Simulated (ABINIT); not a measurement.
# CoP (Fm-3m) in ABINIT: further runs

The runs below take CoP through single point, phonons, relaxation of cell and atoms, with LDA+U, PBEsol+U.

All numbers are computed with ABINIT 10.8.3 (patched build); they aren't measurements. Logs are shortened: lines on timing, memory, paths and dates and some standing lists are left out, and cuts for length are marked. The log counts tension as positive stress, the text compression.

### Step 1. The crystal as given

Symmetry: Fm-3m, No. 225, cubic system. Conventional cell: a = 4.622 Å, b = 4.622 Å, c = 4.622 Å, α = 90.00°, β = 90.00°, γ = 90.00°. Co (site symmetry m-3m) has 6 P at 2.31 Å as nearest neighbours. P (site symmetry m-3m) is surrounded by 6 Co at 2.31 Å.

The cell was built by a generator and needn't be a form met in nature.

### Step 2. Single point, LDA+U, collinear spin, ferromagnetic start (cell squeezed)

File run.abi:

```
# Pseudopotentials
pp_dirpath "./"
pseudos "Co.LDA_PW-JTH.xml, P.LDA_PW-JTH.xml"

# Structure
acell 3*1.0
rprim
     0.0000000000     4.2470622079     4.2470622079
     4.2470622079     0.0000000000     4.2470622079
     4.2470622079     4.2470622079     0.0000000000
ntypat 2
znucl 27 15
natom 2
typat 1 2
xred
     0.5000000000     0.5000000000     0.5000000000
     0.0000000000     0.0000000000     0.0000000000
chkprim 0
chksymtnons 0
tolsym 1.0e-6

# Plane-wave basis
ecut 22.0
pawecutdg 44.0

# k points
kptopt 1
ngkpt 8 8 8
nshiftk 1
shiftk 0.0 0.0 0.0

# Exchange and correlation
ixc 7

# Bands and occupations
nband 16
occopt 3
tsmear 0.05 eV

# Spin
nsppol 2
spinat
     0.0000000000     0.0000000000     2.0000000000
     0.0000000000     0.0000000000     0.0000000000

# DFT+U
usepawu 2
lpawu 2 -1
upawu 5.3 0.0 eV
jpawu 0.7 0.0 eV

# SCF cycle
nstep 100
tolvrs 1.0e-9

# Output
iomode 3
prtwf 0
prtden 0
prteig 0
prtebands 0
enunit 2
```

Potentials or basis: JTH PAW LDA v2.0.

Run with:

```bash
$ abinit run.abi > log 2>&1
```

run.abo:

```text
.Version 10.8.3 of ABINIT
 Symmetries : space group Fm -3 m (#225); Bravais cF (face-center cubic)
================================================================================
 Values of the parameters that define the memory need of the present run
     intxc =       0    ionmov =       0      iscf =      17    lmnmax =      18
     lnmax =       6     mgfft =      27  mpssoang =       3    mqgrid =    3001
     natom =       2  nloc_mem =       2    nspden =       2   nspinor =       1
    nsppol =       2      nsym =      48    n1xccc =       1    ntypat =       2
    occopt =       3   xclevel =       1
       mpw =         775          nfft =       19683          nkpt =          29
 PAW method is used; the additional fine FFT grid is defined by:
   mgfftf=        36    nfftf =     46656
================================================================================
================================================================================

--------------------------------------------------------------------------------
------------- Echo of variables that govern the present computation ------------
--------------------------------------------------------------------------------
 -outvars: echo values of preprocessed input variables --------
            acell      1.0000000000E+00  1.0000000000E+00  1.0000000000E+00 Bohr
              amu      5.89332000E+01  3.09737620E+01
          chkprim           0
      chksymtnons           0
             ecut      2.20000000E+01 Hartree
           enunit           2
              ixc           7
            jpawu      2.57245255E-02  0.00000000E+00 Hartree
         kptrlatt        8    0    0      0    8    0      0    0    8
          kptrlen      4.80500238E+01
            lpawu           2      -1
            natom           2
            nband          16
            ngfft          27      27      27
          ngfftdg          36      36      36
             nkpt          29
           nspden           2
           nsppol           2
            nstep         100
             nsym          48
           ntypat           2
           occopt           3
        pawecutdg      4.40000000E+01 Hartree
           prtden           0
        prtebands           0
           prteig           0
            prtwf           0
            rprim      0.0000000000E+00  4.2470622079E+00  4.2470622079E+00
                       4.2470622079E+00  0.0000000000E+00  4.2470622079E+00
                       4.2470622079E+00  4.2470622079E+00  0.0000000000E+00
          spgroup         225
           spinat      0.0000000000E+00  0.0000000000E+00  2.0000000000E+00
                       0.0000000000E+00  0.0000000000E+00  0.0000000000E+00
           tolsym      1.00000000E-06
           tolvrs      1.00000000E-09
           tsmear      1.83746611E-03 Hartree
            typat      1  2
            upawu      1.94771408E-01  0.00000000E+00 Hartree
          usepawu           2
[... 205 lines left out ...]
      occupation numbers for kpt#   1
   1.00000    1.00000    1.00000    1.00000    1.00000    1.00000    1.00000    1.00000
   1.00000    1.00000    0.00000    0.00000    0.00000    0.00000    0.00000    0.00000
 prteigrs : prtvol=0 or 1, do not print more k-points.

 Eigenvalues (hartree) for nkpt=  29  k points, SPIN DOWN:
 kpt#   1, nband= 16, wtk=  0.00195, kpt=  0.0000  0.0000  0.0000 (reduced coord)
  -2.95397   -1.62128   -1.62128   -1.62128   -0.03598    0.40171    0.40171    0.40171
   0.44728    0.44728    0.57685    0.57685    0.57685    0.90339    0.90339    0.90341
      occupation numbers for kpt#   1
   1.00000    1.00000    1.00000    1.00000    1.00000    1.00000    1.00000    1.00000
   1.00000    1.00000    0.00000    0.00000    0.00000    0.00000    0.00000    0.00000
 prteigrs : prtvol=0 or 1, do not print more k-points.

 Fermi (or HOMO) energy (eV) =  13.94671   Average Vxc (eV)= -12.61534
 Eigenvalues (   eV  ) for nkpt=  29  k points, SPIN UP:
 kpt#   1, nband= 16, wtk=  0.00195, kpt=  0.0000  0.0000  0.0000 (reduced coord)
 -80.38166  -44.11719  -44.11719  -44.11719   -0.97908   10.93113   10.93113   10.93113
  12.17120   12.17120   15.69700   15.69700   15.69700   24.58238   24.58238   24.58444
 prteigrs : prtvol=0 or 1, do not print more k-points.

 Eigenvalues (   eV  ) for nkpt=  29  k points, SPIN DOWN:
 kpt#   1, nband= 16, wtk=  0.00195, kpt=  0.0000  0.0000  0.0000 (reduced coord)
 -80.38166  -44.11719  -44.11719  -44.11719   -0.97908   10.93114   10.93114   10.93114
  12.17117   12.17117   15.69700   15.69700   15.69700   24.58239   24.58239   24.58307
 prteigrs : prtvol=0 or 1, do not print more k-points.

--- !EnergyTerms
iteration_state     : {dtset: 1, }
comment             : Components of total free energy in Hartree
kinetic             :  1.48024151831733E+01
hartree             :  4.54890060147027E+01
xc                  : -5.54198779594433E+00
Ewald energy        : -9.56485449326188E+01
psp_core            :  2.09005050456870E+00
local_psp           : -1.41463453114092E+02
PAW spherical_terms :  2.69983790413106E+01
internal            : -1.53274135098900E+02
'-kT*entropy'       : -2.25721820804671E-04
total_energy        : -1.53274360820721E+02
total_energy_eV     : -4.17080783389848E+03
...

--- !EnergyTermsDC
iteration_state     : {dtset: 1, }
comment             : '"Double-counting" decomposition of free energy'
band_energy         : -1.07129560654005E+01
Ewald energy        : -9.56485449326188E+01
psp_core            :  2.09005050456870E+00
xc_dc               : -4.43240710641921E+01
PAW spherical_terms : -4.67860727723608E+00
internal            : -1.53274128834879E+02
'-kT*entropy'       : -2.25721820804671E-04
total_energy_dc     : -1.53274354556700E+02
total_energy_dc_eV  : -4.17080766344579E+03
...

--- !EnergyTermsWithPAWCore
iteration_state     : {dtset: 1, }
comment             : 'Components of total free energy, including PAW core contributions'
Total energy        : -1.73216010311000E+03
Total energy DC     : -1.73216009684598E+03
Total energy (eV)   : -4.71344776056046E+04
Total energy DC (eV): -4.71344774351519E+04
...

 Cartesian components of stress tensor (hartree/bohr^3)
  sigma(1 1)= -3.34395649E-04  sigma(3 2)=  0.00000000E+00
  sigma(2 2)= -3.34395649E-04  sigma(3 1)=  0.00000000E+00
  sigma(3 3)= -3.34395649E-04  sigma(2 1)=  0.00000000E+00

-Cartesian components of stress tensor (GPa)         [Pressure=  9.8383E+00 GPa]
- sigma(1 1)= -9.83825966E+00  sigma(3 2)=  0.00000000E+00
- sigma(2 2)= -9.83825966E+00  sigma(3 1)=  0.00000000E+00
- sigma(3 3)= -9.83825966E+00  sigma(2 1)=  0.00000000E+00

== END DATASET(S) ==============================================================
================================================================================

 -outvars: echo values of variables after computation  --------
            acell      1.0000000000E+00  1.0000000000E+00  1.0000000000E+00 Bohr
           etotal     -1.5327435456E+02
            fcart     -0.0000000000E+00 -0.0000000000E+00 -0.0000000000E+00
                      -0.0000000000E+00 -0.0000000000E+00 -0.0000000000E+00
            rprim      0.0000000000E+00  4.2470622079E+00  4.2470622079E+00
                       4.2470622079E+00  0.0000000000E+00  4.2470622079E+00
                       4.2470622079E+00  4.2470622079E+00  0.0000000000E+00
           strten     -3.3439564906E-04 -3.3439564906E-04 -3.3439564906E-04
                       0.0000000000E+00  0.0000000000E+00  0.0000000000E+00
           xangst      2.2474485322E+00  2.2474485322E+00  2.2474485322E+00
                       0.0000000000E+00  0.0000000000E+00  0.0000000000E+00
             xred      5.0000000000E-01  5.0000000000E-01  5.0000000000E-01
                       0.0000000000E+00  0.0000000000E+00  0.0000000000E+00
 Calculation completed.
```

Wall time 41 s (1 thread of Arm Neoverse V1, shared host); peak memory 0.09 GiB.

What came out:

```
Free energy                                           : -4170.8077 eV
Band gap on the k mesh                                : none (metal or under the smearing width)
Net moment                                            : 0.00 μB per cell
Valence electrons inside the program's atomic spheres : Co 15.81; P 1.62
```

Levels at points of the mesh, in eV from the Fermi level:
Spin up:
```
           k point  band 8  band 9  band 10  band 11  band 12  band 13  band 14  band 15
(0.00, 0.00, 0.00)   -3.02   -1.78    -1.78     1.75     1.75     1.75    10.64    10.64
(0.50, 0.00, 0.00)   -4.00   -1.67    -1.67    -1.14     5.23     5.23     5.54     6.63
(0.50, 0.50, 0.00)   -1.92   -1.92    -1.62    -1.62    -1.21     0.38     3.97     6.90
```
Spin down:
| k point | band 8 | band 9 | band 10 | band 11 | band 12 | band 13 | band 14 | band 15 |
| --- | --- | --- | --- | --- | --- | --- | --- | --- |
| (0.00, 0.00, 0.00) | -3.02 | -1.78 | -1.78 | 1.75 | 1.75 | 1.75 | 10.64 | 10.64 |
| (0.50, 0.00, 0.00) | -4.00 | -1.67 | -1.67 | -1.14 | 5.23 | 5.23 | 5.54 | 6.63 |
| (0.50, 0.50, 0.00) | -1.92 | -1.92 | -1.62 | -1.62 | -1.21 | 0.38 | 3.97 | 6.90 |

Eigenvalues of the final occupation matrices:
```
  site  spin  trace               eigenvalues
atom 1     1   3.54  0.50 0.50 0.85 0.85 0.85
atom 1     2   3.54  0.50 0.50 0.85 0.85 0.85
```

Caveat: the cutoff is too short for stress, so the log's stress isn't used; the starting moments collapsed, and a magnetic state may lie lower; the U is typed as a test and isn't derived for this compound.

### Step 3. Phonons, LDA+U, collinear spin, ferromagnetic start (volume scaled by 0.92)

File run.abi:

```
ndtset 2

pp_dirpath "./"
pseudos "Co.LDA_PW-JTH.xml, P.LDA_PW-JTH.xml"

acell 3*1.0 Angstrom
rprim
     0.0000000000     2.2474485337     2.2474485337
     2.2474485337     0.0000000000     2.2474485337
     2.2474485337     2.2474485337     0.0000000000
ntypat 2
znucl 27 15
natom 2
typat 1 2
chkprim 0
chksymtnons 0
tolsym 1.0e-6
xred
            1/2            1/2            1/2
            0.0            0.0            0.0

ecut 598.650497 eV
pawecutdg 44.0

ngkpt 6 6 6
nshiftk 4
shiftk
     0.5000000000     0.5000000000     0.5000000000
     0.5000000000     0.0000000000     0.0000000000
     0.0000000000     0.5000000000     0.0000000000
     0.0000000000     0.0000000000     0.5000000000

ixc 7

nband 20
occopt 3
tsmear 0.00183747

nsppol 2
spinat
     0.0000000000     0.0000000000     2.0000000000
     0.0000000000     0.0000000000     0.0000000000

usepawu 2
lpawu 2 -1
upawu 5.3 0.0 eV
jpawu 0.7 0.0 eV
dmatpuopt 2

nstep 80
npulayit 4

prteig 0
prtebands 0
prtwf 0
prtden 0
prtpot 0

kptopt1 1
tolvrs1 1.0e-11
prtwf1 1
tolwfr1 1.0e-14
nbdbuf1 4
nline1 6

rfphon2 1
rfatpol2 1 2
rfdir2 1 1 1
getwfk2 1
kptopt2 2
nqpt2 1
qpt2 0.0 0.0 0.0
tolvrs2 1.0e-6
```

File mrgddb.in:

```
merged_DDB
CoP
2
runo_DS1_DDB
runo_DS2_DDB
```

File anaddb.abi:

```
ddb_filepath "merged_DDB"
output_file "anaddb.abo"
outdata_prefix "ana"
asr 1
chneut 0
dipdip 0
dieflag 0
enunit 0
eivec 1
nph1l 1
qph1l 0.0 0.0 0.0 1.0
```

Potentials or basis: JTH PAW LDA v2.0.

Run with:

```bash
$ abinit run.abi > log 2>&1
$ mrgddb < mrgddb.in > mrgddb.log 2>&1
$ anaddb anaddb.abi > anaddb.log 2>&1
```

run.abo:

```text
.Version 10.8.3 of ABINIT
 DATASET    1 : space group Fm -3 m (#225); Bravais cF (face-center cubic)
================================================================================
 Values of the parameters that define the memory need for DATASET  1.
     intxc =       0    ionmov =       0      iscf =      17    lmnmax =      18
     lnmax =       6     mgfft =      27  mpssoang =       3    mqgrid =    3001
     natom =       2  nloc_mem =       2    nspden =       2   nspinor =       1
    nsppol =       2      nsym =      48    n1xccc =       1    ntypat =       2
    occopt =       3   xclevel =       1
       mpw =         763          nfft =       19683          nkpt =          28
 PAW method is used; the additional fine FFT grid is defined by:
   mgfftf=        36    nfftf =     46656
================================================================================
================================================================================

 DATASET    2 : space group Fm -3 m (#225); Bravais cF (face-center cubic)
================================================================================
 Values of the parameters that define the memory need for DATASET  2 (RF).
     intxc =       0      iscf =       7    lmnmax =      18     lnmax =       6
     mgfft =      27  mpssoang =       3    mqgrid =    3001     natom =       2
  nloc_mem =       2    nspden =       2   nspinor =       1    nsppol =       2
      nsym =      48    n1xccc =       1    ntypat =       2    occopt =       3
   xclevel =       1
      nfft =       19683          nkpt =         432
================================================================================
================================================================================

--------------------------------------------------------------------------------
------------- Echo of variables that govern the present computation ------------
--------------------------------------------------------------------------------
 -outvars: echo values of preprocessed input variables --------
            acell      1.8897261259E+00  1.8897261259E+00  1.8897261259E+00 Bohr
              amu      5.89332000E+01  3.09737620E+01
          chkprim           0
      chksymtnons           0
             ecut      2.20000000E+01 Hartree
           getwfk1          0
           getwfk2          1
             iscf1         17
             iscf2          7
              ixc           7
[... 714 lines left out ...]
  Sum:                -0.000000    -0.000000     -0.000000     0.000000
 Total magnetization (from the atomic spheres):                0.000000
 Total magnetization (exact up - dn):                          0.000000

================================================================================

 ----iterations are completed or convergence reached----

 Mean square residual over all n,k,spin=   47.275E-12; max=  50.168E-09

 2DEtotal=    0.1269487291E+01 Ha. Also 2DEtotal=    0.345445090010E+02 eV
    (2DErelax=   -6.8500952287E+01 Ha. 2DEnonrelax=    6.9770439578E+01 Ha)
    (  non-var. 2DEtotal :    1.2694671927E+00 Ha)

================================================================================

 ---- first-order wavefunction calculations are completed ----

 ==> Compute Derivative Database <==

  Dynamical matrix, in cartesian coordinates,
   if specified in the inputs, asr has been imposed
     j1       j2             matrix element
  dir pert dir pert     real part    imaginary part

   1    1   1    1         0.0351055125         0.0000000000
   1    1   1    2        -0.0351055125         0.0000000000

   2    1   2    1         0.0351055125         0.0000000000
   2    1   2    2        -0.0351055125         0.0000000000
[... 10 lines left out ...]
   3    2   3    1        -0.0351070454         0.0000000000
   3    2   3    2         0.0351070454         0.0000000000

  Phonon wavevector (reduced coordinates) :  0.00000  0.00000  0.00000
 Phonon energies in Hartree :
   0.000000E+00  0.000000E+00  0.000000E+00  9.739429E-04  9.739429E-04
   9.739429E-04
 Phonon frequencies in cm-1    :
   0.000000E+00  0.000000E+00  0.000000E+00  2.137558E+02  2.137558E+02
   2.137558E+02

== END DATASET(S) ==============================================================
================================================================================

 -outvars: echo values of variables after computation  --------
            acell      1.8897261259E+00  1.8897261259E+00  1.8897261259E+00 Bohr
           etotal1    -1.5327381184E+02
           etotal2     1.2694872907E+00
            fcart1    -0.0000000000E+00 -0.0000000000E+00 -0.0000000000E+00
                      -0.0000000000E+00 -0.0000000000E+00 -0.0000000000E+00
            fcart2     0.0000000000E+00  0.0000000000E+00  0.0000000000E+00
                       0.0000000000E+00  0.0000000000E+00  0.0000000000E+00
            rprim      0.0000000000E+00  2.2474485337E+00  2.2474485337E+00
                       2.2474485337E+00  0.0000000000E+00  2.2474485337E+00
                       2.2474485337E+00  2.2474485337E+00  0.0000000000E+00
           strten1    -3.6453611792E-04 -3.6453611792E-04 -3.6453611792E-04
                       0.0000000000E+00  0.0000000000E+00  0.0000000000E+00
           strten2     0.0000000000E+00  0.0000000000E+00  0.0000000000E+00
                       0.0000000000E+00  0.0000000000E+00  0.0000000000E+00
           xangst      2.2474485337E+00  2.2474485337E+00  2.2474485337E+00
                       0.0000000000E+00  0.0000000000E+00  0.0000000000E+00
             xred      5.0000000000E-01  5.0000000000E-01  5.0000000000E-01
                       0.0000000000E+00  0.0000000000E+00  0.0000000000E+00
 Calculation completed.
```

anaddb.abo:

```text
.Version 10.8.3 of ANADDB
================================================================================

 -outvars_anaddb: echo values of input variables ----------------------
[... 89 lines left out ...]
 Symmetry characters of vibration mode #   4
       degenerate with vibration modes #   5 to    6
  3.0 -3.0 -1.0  1.0 -1.0  1.0 -1.0  1.0  1.0 -1.0 -1.0  1.0  1.0 -1.0 -1.0  1.0
  0.0 -0.0 -0.0  0.0  0.0 -0.0 -0.0  0.0  1.0 -1.0 -1.0  1.0 -1.0  1.0  1.0 -1.0
  0.0 -0.0  0.0 -0.0 -0.0  0.0 -0.0  0.0  1.0 -1.0  1.0 -1.0 -1.0  1.0 -1.0  1.0

================================================================================

 anaddb : the run completed successfully.
```

Run time: 6.1 min. Hardware: 1 thread of Arm Neoverse V1, shared host; peak memory 0.52 GiB.

These settings aren't checked as converged (typed here: npulayit = 4): the numbers below hold their error.

Results:

```yaml
Free_energy: -4170.7929 eV
Net_moment: 0.00 μB per cell
Highest_phonon_frequency_at_Γ_LO-TO_splitting_left_out: 214 cm⁻¹
```

Caveat: the cutoff is too short for stress, so the log's stress isn't used; the starting moments collapsed, and a magnetic state may lie lower; the U is typed as a test and isn't derived for this compound.

[end of part 1 of 2]
